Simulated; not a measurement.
**Charge transition levels of N started on an O site in rocksalt SrO**

Supercell of 64 atoms (a = 10.245 Å, b = 10.245 Å, c = 10.245 Å, α = 90.00°, β = 90.00°, γ = 90.00°), the single k point (¼, ¼, ¼) without its symmetry partners, the program with PAW and plane waves, without spin–orbit coupling. Each charge state was relaxed with PBEsol; other functionals are single points on PBEsol atoms; where several starts ran, each row takes the lowest. The valence top and gap of the host come from its small cell on a dense mesh, with the band extrema sought between the mesh points, lined up by the mean potential. Energies hold the monopole and alignment terms (assumed dielectric constant 14.5) and put the Fermi level at the host's valence top.

PBEsol (host gap 3.20 eV):

| charge | energy less that of q = 0 (eV) | moment (μB) | nearest atoms to the placed atom or the middle of the vacant sites (Å) |
| --- | --- | --- | --- |
| 0 | 0.000 | 1.0 | Sr 2.59, Sr 2.59, Sr 2.59, Sr 2.60, Sr 2.61, Sr 2.61 |
| −1 | 1.315 | 0 (no spin) | Sr 2.53, Sr 2.53, Sr 2.53, Sr 2.53, Sr 2.53, Sr 2.53 |

Task: Where do the PBEsol transition levels lie? A level (q/q′) is [E(q′) − E(q)]/(q − q′).

Result: Among the charges computed, from the valence top: (0/−1) at 1.31 eV.

HSE06 (host gap 4.79 eV):

| charge | energy less that of q = 0 (eV) | moment (μB) | nearest atoms to the placed atom or the middle of the vacant sites (Å) |
| --- | --- | --- | --- |
| 0 | 0.000 | 1.0 | Sr 2.59, Sr 2.59, Sr 2.59, Sr 2.60, Sr 2.61, Sr 2.61 |
| −1 | 2.600 | 0 (no spin) | Sr 2.53, Sr 2.53, Sr 2.53, Sr 2.53, Sr 2.53, Sr 2.53 |

Task: Where do the HSE06 transition levels lie? A level (q/q′) is [E(q′) − E(q)]/(q − q′).

Result: Among the charges computed, from the valence top: (0/−1) at 2.60 eV.

Task: By HSE06 the formation energies against the elements at the valence top are 5.66 eV (q = 0), 8.27 eV (q = −1). Which of these states is stable with the Fermi level 1.20 eV above the valence top?

Result: E(q) + q·E_F gives 5.66 eV (q = 0), 7.07 eV (q = −1), so q = 0 (charges beyond the list could lie lower).

Semilocal functionals tend to spread a hole or an electron that a hybrid traps, and a hybrid on PBEsol atoms lacks the distortion that traps it.

Nitrogen on the oxygen site acts as a deep acceptor: the (0/−1) level lies near the middle of the gap with both functionals, at 1.31 eV in PBEsol and 2.60 eV in HSE06. Nitrogen brings one valence electron fewer than oxygen, and the moment of 1.0 μB in the neutral state fits a single hole in the N 2p shell. Because nitrogen is less electronegative than oxygen, its 2p states lie above the O 2p valence band, so the hole probably stays largely on the impurity. Capturing an electron formally fills the shell to give N³⁻, whose stronger attraction for Sr²⁺ accounts for the shorter Sr distances. The higher HSE06 level probably reflects both a lower O 2p band edge and a larger splitting between filled and empty N 2p states.

Between the two charge states computed, thermal release of holes to the valence band would be negligible, so isolated substitutional nitrogen isn't supported as a source of p-type conduction. Whether nitrogen prefers this site to an interstitial one remains untested.

Wall-clock times, where recorded: PBEsol single point (5 runs), 0.3 to 30 s each on 7 to 8 threads, plus one NVIDIA GB300 GPU for 2 of the runs; PBEsol relaxation (2 runs, 64 atoms), 5.1 to 14 s each on one NVIDIA GB300 GPU, with 8 threads; HSE06 single point (7 runs), 3.9 s to 7.2 min each on 7 to 8 threads, plus one NVIDIA GB300 GPU for 4 of the runs. They ran on 7 to 8 threads of Arm Neoverse V2 (where recorded), plus one NVIDIA GB300 GPU for 8 of the runs. Each time covers all that its run computed. Some machines were shared, and the program was a development build.
